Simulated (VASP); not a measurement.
# In: equation of state

In, I4/mmm (no. 139), 1 atom in the cell. PBE; PAW potentials In_d (PBE set).

What the run is for: equation of state; Volumes (times the given one): 0.91, 0.94, 0.97, 1, 1.03, 1.06, 1.09.

## Input

INCAR:
```
SYSTEM = In
  ALGO = Normal
  EDIFF = 1E-7
  ENCUT = 620
  GGA = PE
  GGA_COMPAT = .False.
  ISIF = 2
  ISMEAR = 1
  KPAR = 4
  LASPH = .True.
  LCHARG = .False.
  LREAL = .False.
  LWAVE = .False.
  NELM = 120
  NSW = 0
  PREC = Accurate
  SIGMA = 0.05
```

KPOINTS:
```
Automatic mesh
0
Gamma
  19 19 19
  0 0 0
```

POSCAR.step1:
```
In
1.0
   -1.5751651305      1.5751651305      2.3971442004
    1.5751651305     -1.5751651305      2.3971442004
    1.5751651305      1.5751651305     -2.3971442004
In
1
Direct
    0.0000000000      0.0000000000      0.0000000000
```

POSCAR.step2:
```
In
1.0
   -1.5922878321      1.5922878321      2.4232021571
    1.5922878321     -1.5922878321      2.4232021571
    1.5922878321      1.5922878321     -2.4232021571
In
1
Direct
    0.0000000000      0.0000000000      0.0000000000
```

POSCAR.step3:
```
In
1.0
   -1.6090499885      1.6090499885      2.4487114229
    1.6090499885     -1.6090499885      2.4487114229
    1.6090499885      1.6090499885     -2.4487114229
In
1
Direct
    0.0000000000      0.0000000000      0.0000000000
```

POSCAR.step4:
```
In
1.0
   -1.6254700000      1.6254700000      2.4737000000
    1.6254700000     -1.6254700000      2.4737000000
    1.6254700000      1.6254700000     -2.4737000000
In
1
Direct
    0.0000000000      0.0000000000      0.0000000000
```

POSCAR.step5:
```
In
1.0
   -1.6415648091      1.6415648091      2.4981936721
    1.6415648091     -1.6415648091      2.4981936721
    1.6415648091      1.6415648091     -2.4981936721
In
1
Direct
    0.0000000000      0.0000000000      0.0000000000
```

POSCAR.step6:
```
In
1.0
   -1.6573500545      1.6573500545      2.5222162388
    1.6573500545     -1.6573500545      2.5222162388
    1.6573500545      1.6573500545     -2.5222162388
In
1
Direct
    0.0000000000      0.0000000000      0.0000000000
```

POSCAR.step7:
```
In
1.0
   -1.6728402051      1.6728402051      2.5457897196
    1.6728402051     -1.6728402051      2.5457897196
    1.6728402051      1.6728402051     -2.5457897196
In
1
Direct
    0.0000000000      0.0000000000      0.0000000000
```

Commands (each step's output is kept before the next begins):
```
cat potpaw_PBE.64/In_d/POTCAR > POTCAR
cp POSCAR.step1 POSCAR
mpirun -np 4 vasp_std > vasp.out
cp POSCAR.step2 POSCAR
mpirun -np 4 vasp_std > vasp.out
cp POSCAR.step3 POSCAR
mpirun -np 4 vasp_std > vasp.out
cp POSCAR.step4 POSCAR
mpirun -np 4 vasp_std > vasp.out
cp POSCAR.step5 POSCAR
mpirun -np 4 vasp_std > vasp.out
cp POSCAR.step6 POSCAR
mpirun -np 4 vasp_std > vasp.out
cp POSCAR.step7 POSCAR
mpirun -np 4 vasp_std > vasp.out
```

## Result

- Equilibrium volume (A^3/atom): 27.559
- Bulk modulus (GPa): 34.6
- Pressure derivative of the modulus: 5.2
- Volume at zero printed pressure (A^3/atom): 27.541

Energy over volume:

| Volume (A^3/atom) | Energy (eV/atom) | Pressure (GPa) |
|---|---|---|
| 23.7907 | -2.48488 | 7.42 |
| 24.5750 | -2.51603 | 5.32 |
| 25.3593 | -2.53777 | 3.55 |
| 26.1436 | -2.55153 | 2.06 |
| 26.9279 | -2.55859 | 0.82 |
| 27.7122 | -2.56016 | -0.20 |
| 28.4965 | -2.55705 | -1.10 |

Limits: Every volume keeps the cell's shape and the atoms' fractional positions, so the modulus is that of a clamped cell, stiffer than the relaxed one, above all in layered crystals.

VASP 6.6.1 took 272 s on 4 cores (Intel Xeon Platinum 8259CL @ 2.50GHz (Skylake/Cascade Lake)), a shared host.
